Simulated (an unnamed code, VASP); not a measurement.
**GaPH2 in VASP and in the unnamed code**

```
Ga P H
1.0
     4.14932    0.00000    0.00000
    -2.07466    3.59341    0.00000
     0.00000    0.00000   32.00000
Ga P H
1 1 2
Cartesian
  0.0000 2.3956 16.3950
  2.0747 1.1978 15.6125
  0.0000 2.3956 17.9518
  2.0747 1.1978 14.1907
```

Change from the starting cell: biaxial strain +0.070, atoms relaxed.

Alike in both runs: task relaxation of the atoms; functional PBE; dispersion D3(BJ); k mesh 9 × 9 × 1; occupations gaussian, width 0.02 eV; no spin polarisation.

|  | VASP | unnamed code |
| --- | --- | --- |
| version | VASP 6.6.1 | unnamed code |
| potentials or method | VASP PAW PBE potentials, release 64 (Ga_d, P, H) | scalar-relativistic, plane waves, PAW |
| plane-wave cutoff (eV) | 520 | 420 |
| valence electrons in the cell | 20 | 20 |

The unnamed code gave:

- gap on the k mesh at the Fermi level, each at its own relaxed structure (eV): 1.67
- energy change over the relaxation (meV/atom): -6

Problem. What did VASP give for the same quantities?

Solution. gap on the k mesh at the Fermi level, each at its own relaxed structure (eV): 1.66; energy change over the relaxation (meV/atom): -6.

The unnamed code warned: «stress_scf_threshold_loose».
